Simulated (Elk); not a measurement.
# A metal with nuclear charge 37.55 (Rb–Sr)

In a virtual crystal each site holds one averaged atom with a fractional nuclear charge, a model of a random alloy or of doping without local disorder.

Elk 11.2.3 (with local patches), all-electron APW+lo, PBEsol, scalar-relativistic bands, R·Kmax = 7.5, lmax = 8, energies extrapolated to zero smearing, Fermi–Dirac smearing of 0.054 eV, spheres of 2.60 bohr, meshes bcc 11×11×11, fcc 10×10×10, hcp 10×10×5; all structures at 67.05 Å³/atom, hcp at c/a = 1.62. For eight real non-magnetic metals such differences agreed with a second LAPW code within 2 meV/atom on the same meshes, but the meshes themselves leave up to 10 meV/atom. N(EF) comes from the interpolated density of states. The volume was set, not relaxed.

```
structure  E − E(bcc, no spin) (meV/atom)  N(EF), interpolated DOS (states/eV/atom)
      bcc                             0.0                                      0.93
      fcc                             5.7                                         ?
      hcp                             7.3                                         ?
```

**Question.** What belongs in the row "hcp", column "N(EF), interpolated DOS (states/eV/atom)"?

**Answer.** 0.98.

**Question.** Give the missing entry: row "fcc", column "N(EF), interpolated DOS (states/eV/atom)".

**Answer.** 1.02.

Time and hardware: 3 timed runs behind this took 11 to 35 s of wall time each, on one thread of Arm Neoverse V2. Launch command: `OMP_NUM_THREADS=1 elk`. The hosts were shared, so the times are rough.
